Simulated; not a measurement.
# NiPtF$_{6}$: relaxation

Input:

```yaml
crystal:
  lattice:
    - [5.325383, 0.0, 0.0]
    - [-0.127592, 5.211551, 0.0]
    - [0.0, 0.0, 15.279559]
  atoms:
    - { symbol: Ni, position: [0.630294, 0.342064, 0.070488] }
    - { symbol: F, position: [0.849602, 0.002268, 0.043572] }
    - { symbol: F, position: [0.11361, 0.965171, 0.195838] }
    - { symbol: F, position: [0.955385, 0.538409, 0.106439] }
    - { symbol: F, position: [0.44474, 0.630776, 0.101029] }
    - { symbol: F, position: [0.626946, 0.197103, 0.199686] }
    - { symbol: F, position: [0.333603, 0.129401, 0.040688] }
    - { symbol: Pt, position: [0.139565, 0.832288, 0.068911] }
kpoints:
  mp_grid: { grid: [4, 4, 1], shift: [0.5, 0.0, 0.0] }
magnetization:
  spin_polarized: true
scf:
  occupations: { method: fermi_dirac }
  lower_state_search: "off"
hamiltonian:
  pseudopotentials: { kind: paw }
  xc: pbe
  hubbard:
    projectors: all-electron-ortho-atomic
    sites: [{ species: Ni, l: d, u_eff: 5.83 }]
basis:
  ecutwfc: 420
  fft_grid_basis: typed
relax:
  max_steps: 60
  f_tol: 0.03
output:
  forces: true
  stress: true
  eigenvalues: true
  populations: true
  elf: true
  write_potential: true
  volumetric_format: npy
  dos:
    e_range: [-12, 8]
    de: 0.05
    projected: { site_lists: { F: [F], Ni: [Ni], Pt: [Pt] } }
    method: { smearing: { sigma: 0.1, scheme: gaussian } }
  write_density: true
  bader: false
checkpoint:
  read: saved_state
```

Launch command:

```bash
dft run input.yaml --threads 2 --pin off --max-ram 4096MiB --backend cpu --events-out ev --progress --plain --runs-dir out
```

Origin of the cell: a slab in vacuum, so it need not be a known compound.

The smearing width isn't typed, so it takes its default of 0.1 eV.

The saved state is a converged single point of the same cell, with its larger moments on Ni1 up.

Steps:

```csv
step,ΔF (meV/atom),max force component (eV/Å),SCF iterations,step was
1,0.0,3.538,20,accepted
2,-123.8,2.026,17,accepted
3,-172.4,1.023,20,accepted
4,-180.0,0.173,14,accepted
5,-182.1,0.060,18,accepted
6,-183.0,0.106,22,accepted
7,-183.5,0.195,18,accepted
8,-184.0,0.123,12,accepted
9,-184.2,0.049,11,accepted
10,-184.2,0.013,16,accepted
```

Step 1, with forces in eV/Å:

```xyz
8
Lattice="5.325 0.000 0.000 -0.128 5.212 0.000 0.000 0.000 15.280" Properties=species:S:1:pos:R:3:forces:R:3 pbc="T T T" step=1
Ni    3.313    1.783    1.077    1.012   -1.398    2.677
F     4.524    0.012    0.666   -2.677    1.700   -1.288
F     0.482    5.030    2.992    0.167   -0.514   -1.446
F     5.019    2.806    1.626   -1.213   -1.581   -0.242
F     2.288    3.287    1.544   -0.558    1.015   -0.364
F     3.314    1.027    3.051    0.025    0.510   -1.452
F     1.760    0.674    0.622    0.807    1.703   -1.423
Pt    0.637    4.338    1.053    2.436   -1.434    3.538
```

Step 2, with forces in eV/Å:

```xyz
8
Lattice="5.325 0.000 0.000 -0.128 5.212 0.000 0.000 0.000 15.280" Properties=species:S:1:pos:R:3:forces:R:3 pbc="T T T" step=2
Ni    3.308    1.739    1.212    0.623   -1.357    2.026
F     4.487    0.031    0.552   -0.618    0.544   -0.338
F     0.494    5.041    2.969    0.079   -0.323   -0.848
F     5.018    2.743    1.633   -0.253   -0.409   -0.140
F     2.320    3.341    1.546   -0.503    0.878   -0.107
F     3.303    0.994    3.059   -0.030    0.476   -1.296
F     1.763    0.714    0.524    0.069    0.336   -0.531
Pt    0.644    4.352    1.135    0.632   -0.144    1.234
```

Step 3, with forces in eV/Å:

```xyz
8
Lattice="5.325 0.000 0.000 -0.128 5.212 0.000 0.000 0.000 15.280" Properties=species:S:1:pos:R:3:forces:R:3 pbc="T T T" step=3
Ni    3.319    1.649    1.390    0.075   -0.242    1.024
F     4.454    0.132    0.612    0.004   -0.205   -0.205
F     0.531    4.920    2.928   -0.019   -0.057   -0.217
F     5.047    2.685    1.526    0.051    0.082   -0.099
F     2.346    3.412    1.381   -0.214    0.208   -0.117
F     3.257    1.033    3.153   -0.033    0.179   -0.512
F     1.748    0.764    0.537   -0.164   -0.088   -0.218
Pt    0.635    4.362    1.103    0.300    0.125    0.346
```

Step 4, with forces in eV/Å:

```xyz
8
Lattice="5.325 0.000 0.000 -0.128 5.212 0.000 0.000 0.000 15.280" Properties=species:S:1:pos:R:3:forces:R:3 pbc="T T T" step=4
Ni    3.325    1.634    1.466    0.056   -0.041    0.019
F     4.451    0.084    0.591   -0.022    0.043   -0.010
F     0.521    4.939    2.904   -0.045   -0.012   -0.082
F     5.073    2.683    1.505   -0.015   -0.016   -0.039
F     2.356    3.425    1.380    0.012    0.076   -0.051
F     3.212    1.059    3.178   -0.035   -0.082    0.173
F     1.744    0.767    0.506    0.058    0.010   -0.015
Pt    0.655    4.366    1.101   -0.009    0.022    0.005
```

Step 5, with forces in eV/Å:

```xyz
8
Lattice="5.325 0.000 0.000 -0.128 5.212 0.000 0.000 0.000 15.280" Properties=species:S:1:pos:R:3:forces:R:3 pbc="T T T" step=5
Ni    3.333    1.616    1.542    0.016    0.017   -0.007
F     4.450    0.106    0.589    0.047   -0.020    0.026
F     0.490    4.933    2.865   -0.052    0.041    0.050
F     5.081    2.681    1.467   -0.043    0.027   -0.054
F     2.365    3.438    1.336    0.003   -0.045   -0.028
F     3.188    1.039    3.257   -0.025   -0.012    0.004
F     1.770    0.772    0.507   -0.006   -0.021    0.035
Pt    0.659    4.372    1.069    0.060    0.013   -0.026
```

Step 6, with forces in eV/Å:

```xyz
8
Lattice="5.325 0.000 0.000 -0.128 5.212 0.000 0.000 0.000 15.280" Properties=species:S:1:pos:R:3:forces:R:3 pbc="T T T" step=6
Ni    3.349    1.620    1.560    0.106    0.026   -0.045
F     4.488    0.128    0.601    0.013   -0.057   -0.030
F     0.406    4.910    2.865   -0.031    0.018    0.016
F     5.096    2.687    1.425   -0.051   -0.029   -0.015
F     2.391    3.442    1.335   -0.028   -0.028   -0.034
F     3.113    1.014    3.251   -0.018   -0.019    0.060
F     1.806    0.776    0.522   -0.036   -0.016    0.003
Pt    0.688    4.378    1.071    0.046    0.105    0.046
```

Step 7, with forces in eV/Å:

```xyz
8
Lattice="5.325 0.000 0.000 -0.128 5.212 0.000 0.000 0.000 15.280" Properties=species:S:1:pos:R:3:forces:R:3 pbc="T T T" step=7
Ni    3.393    1.616    1.580    0.098   -0.013    0.102
F     4.522    0.133    0.589   -0.018    0.035   -0.019
F     0.277    4.897    2.868    0.035   -0.038   -0.180
F     5.121    2.697    1.373   -0.059   -0.056    0.029
F     2.414    3.437    1.328   -0.061    0.079   -0.006
F     3.046    0.983    3.253    0.021    0.044   -0.106
F     1.843    0.795    0.553   -0.044   -0.026   -0.014
Pt    0.721    4.399    1.087    0.027   -0.025    0.195
```

Step 8, with forces in eV/Å:

```xyz
8
Lattice="5.325 0.000 0.000 -0.128 5.212 0.000 0.000 0.000 15.280" Properties=species:S:1:pos:R:3:forces:R:3 pbc="T T T" step=8
Ni    3.429    1.596    1.577    0.021   -0.020   -0.005
F     4.553    0.140    0.558    0.022   -0.021    0.012
F     0.204    4.977    2.831   -0.031    0.027    0.085
F     5.121    2.705    1.449    0.045   -0.003    0.016
F     2.414    3.423    1.339   -0.037    0.056    0.011
F     3.009    0.949    3.221    0.007    0.006    0.010
F     1.871    0.769    0.542   -0.041   -0.012   -0.007
Pt    0.736    4.397    1.113    0.013   -0.033   -0.123
```

Step 9, with forces in eV/Å:

```xyz
8
Lattice="5.325 0.000 0.000 -0.128 5.212 0.000 0.000 0.000 15.280" Properties=species:S:1:pos:R:3:forces:R:3 pbc="T T T" step=9
Ni    3.433    1.586    1.570   -0.021    0.013   -0.007
F     4.544    0.124    0.548   -0.027    0.019   -0.001
F     0.205    4.988    2.827   -0.001   -0.007   -0.028
F     5.132    2.695    1.457   -0.006   -0.019   -0.001
F     2.414    3.437    1.357   -0.004   -0.013   -0.007
F     3.022    0.963    3.226    0.004   -0.001   -0.004
F     1.855    0.773    0.540    0.008   -0.001   -0.001
Pt    0.731    4.391    1.107    0.047    0.009    0.049
```

Step 10, with forces in eV/Å:

```xyz
8
Lattice="5.325 0.000 0.000 -0.128 5.212 0.000 0.000 0.000 15.280" Properties=species:S:1:pos:R:3:forces:R:3 pbc="T T T" step=10
Ni    3.433    1.589    1.569    0.008   -0.004   -0.002
F     4.547    0.128    0.553    0.002   -0.007   -0.003
F     0.194    4.988    2.826    0.002   -0.002    0.003
F     5.136    2.694    1.466   -0.005   -0.004    0.001
F     2.417    3.431    1.343   -0.013    0.012    0.002
F     3.016    0.966    3.223    0.002   -0.004   -0.003
F     1.860    0.770    0.538    0.000    0.005   -0.002
Pt    0.734    4.391    1.112    0.003    0.004    0.004
```

```yaml
Free_energy_lowered_by: 184.2 meV/atom
Final_pressure: 0.05 GPa
Relaxation_steps_listed: 10
Site_moments_at_the_end_small_spheres_which_read_low: Ni1 +1.7 μB
Total_moment: 2.08 μB
```

Caveats: no dipole correction across the slab; no spin-orbit coupling, though heavy elements are present; stress and pressure are means over slab and vacuum; the SCF threshold is looser than advised for a stress; the exchange-correlation potential is rough where the density is thin; the k mesh is coarse if the cell is a metal; the magnetic state was chosen at the start cell and may not be the lowest after relaxing.

The run took 6.4 min on 2 threads of Arm Neoverse V1, with other jobs on the host, peak memory 0.83 GiB, from a saved density.
